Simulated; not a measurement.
# CoN: how the SCF end depends on the start

System: CoN, a test cell of our own (not relaxed); the cell holds 2 atoms.

```yaml
crystal:
  lattice:
    - [0.00000, 2.15000, 2.15000]
    - [2.15000, 0.00000, 2.15000]
    - [2.15000, 2.15000, 0.00000]
  atoms:
    - { symbol: Co, position: [0.00000, 0.00000, 0.00000] }
    - { symbol: N, position: [0.50700, 0.50000, 0.50000] }
```

Site labels below count the atoms in this order, from 1.

These are results of DFT, r2SCAN, PAW (an earlier, harder data set), plane waves, scalar-relativistic, not measurements.

```yaml
plane_wave_cutoff: 1400 eV
k_point_mesh: 2×2×2 (shift 0.5 0.5 0.5)
occupations: Fermi–Dirac smearing, 0.1 eV
valence_electrons: 22
```

With one magnetic atom in the cell its copies can only be parallel; orders in a larger cell may lie lower.

Each run is a relaxation from this cell; energies and moments are those at its end, and iterations are summed over the ionic steps. The runs can end in different geometries, so their energies differ by more than the electronic state.

The mesh is coarse, so energy differences (and at times their sign) aren't converged.

By default the program goes on after convergence only on a hint of a lower state. The standard search can try other orders and fillings too, with no guarantee of the lowest state. With a search on, the program may also reshape the start on open shells.

| start | iterations | final moments of Co1 N2 (μB) | total (μB) | F − F(lowest) (meV/atom) |
| --- | --- | --- | --- | --- |
| default search for lower states [Co1 2.00 μB] | 446 | -0.05 0.04 | 0.00 | 0.0 |
| standard search for lower states [Co1 2.00 μB] | 433 | 0.05 -0.04 | 0.00 | 0.0 |
| default search for lower states [spin off] | 83 | 0.00 0.00 | 0.00 | 2.0 |

3 runs converged, to 2 different states. The lowest is weakly magnetic, site moments Co1 -0.05, N2 0.04 μB, total 0.00 μB per cell; it was reached by 2 starts. Switching spin polarisation off costs 2.0 meV/atom. These are lowest states among those tried, not proven ground states. States within about 5 meV/atom are too close for this mesh, smearing and search to settle their order.

Timing: 3 timed runs behind this (inputs of 2 atoms) took 11 to 96 s of wall time each, on 2 threads (processor not recorded). The program was a development build.
